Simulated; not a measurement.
# GdCo2B2 (ThCr2Si2 type): zero-pressure volume and bulk modulus with BLYP + D3(BJ)

The task here is to estimate one member of a computed series from the others.

Method: DFT BLYP + D3(BJ) with U = 6 eV on Gd 4f, scalar-relativistic, plane waves, PAW.

3 further runs of the same task are left out: 1 that didn't finish, 2 set aside as unsound or not needed. Runs told in other sessions of the task aren't counted.

## Starting point

It takes space group I4/mmm (No. 139, tetragonal). Conventional cell: a = 3.558 Å, b = 3.558 Å, c = 9.620 Å, α = 90.00°, β = 90.00°, γ = 90.00°. Gd (site symmetry 4/mmm) is surrounded by 10 B at 2.93 to 3.31 Å and 8 Co at 2.99 Å. Co (site symmetry -4m2) has 4 B at 2.00 Å in its first shell of neighbours. B (site symmetry 4mm) is surrounded by 4 Co at 2.00 Å and 4 Gd at 2.93 Å.

Coordinates:

```xyz
5
Lattice="-1.7791 1.7791 4.8099 1.7791 -1.7791 4.8099 1.7791 1.7791 -4.8099" Properties=species:S:1:pos:R:3 pbc="T T T"
Gd    0.0000    0.0000    0.0000
Co    0.0000    1.7791    2.4050
Co    1.7791    0.0000    2.4050
B     0.0000    0.0000    3.3081
B     0.0000    0.0000    6.3118
```

An earlier run at PBE+U (U_eff = 6 eV on Gd 4f) left this cell at 12.179 Å³/atom and 0.06 GPa (10×10×10 mesh), metallic, spin moments in the atoms' spheres Gd 7.07 μB.

Set-up of the first run:

The input, input.yaml:

```yaml
crystal:
  lattice:
    - [-1.779067856, 1.779067856, 4.809945809]
    - [1.779067856, -1.779067856, 4.809945809]
    - [1.779067856, 1.779067856, -4.809945809]
  atoms:
    - { symbol: Gd, position: [0.0, 0.0, 0.0], spin: 7.78 }
    - { symbol: Co, position: [0.75, 0.25, 0.5], spin: -0.05 }
    - { symbol: Co, position: [0.25, 0.75, 0.5], spin: -0.05 }
    - { symbol: B, position: [0.3438843509, 0.3438843509, 0.0] }
    - { symbol: B, position: [0.6561156491, 0.6561156491, 0.0] }
basis:
  ecutwfc: 420
  ecutrho_ratio: 4
kpoints:
  mp_grid: { grid: [10, 10, 10] }
hamiltonian:
  xc: blyp
  dispersion: d3bj
  hubbard: { sites: [{ species: Gd, l: f, u_eff: 6.0 }] }
scf:
  occupations: { method: gaussian, width: 0.05 }
  lower_state_search: "off"
output:
  forces: true
  stress: true
  eigenvalues: true
  populations: true
magnetization:
  spin_polarized: true
relax:
  f_tol: 0.02
  max_steps: 40
  cell: { stress_tol: 0.2, fix: [volume] }
checkpoint:
  read: start.run
  write: ck
  compress: false
  write_wavefunctions: false
  write_every: 100000
```

start.run holds the state of a PBE+U run on this cell.

Run with:

```console
dft run input.yaml --threads 8 --pin off --max-ram 12288MiB --backend cpu --events-out ev --progress --plain --runs-dir out
```

Steps of the session up to this table: At the given cell; Stepping to 11.787 Å³/atom; Stepping to 11.771 Å³/atom; Volume × 0.98 of the new zero; Volume × 1.02 of the new zero; Volume × 0.96 of the new zero; Volume × 1.04 of the new zero.

One of the session's tables, all rows but one given; the rest of the session is left out.

It belongs to the step «Energy and pressure against volume». 

```
volume (Å³/atom)  energy (meV/atom)  pressure (GPa)
          11.300               8.90            6.39
          11.536                  ?               ?
          11.771               0.00           -0.11
          12.006               2.24           -2.89
          12.242               8.39           -5.42
```

Q: Estimate the row for volume (Å³/atom) = 11.536 from the others.

Worked estimate for «energy (meV/atom)». A straight line through the neighbours (11.300, 8.90) and (11.771, 0.00) gives 8.90 + (0.00 − 8.90) × (11.536 − 11.300) / (11.771 − 11.300) = 4.44; a parabola fitted to 3 rows on both sides gives 2.21.

As computed: energy (meV/atom): 2.07; pressure (GPa): 3.00. In «energy (meV/atom)» the line misses by +2.37 and the parabola by +0.14.

Limits of these values: Warnings in the runs' records: filled band counts differ across k points.

Cost: 8 of the runs behind this (inputs of 5 atoms) took 21 to 36 s of wall time each (median 26 s), on 8 threads of Arm Neoverse V1. Of these: PBE+U fixed-volume relaxation, 36 s. The hosts were shared, and the program was a development build.
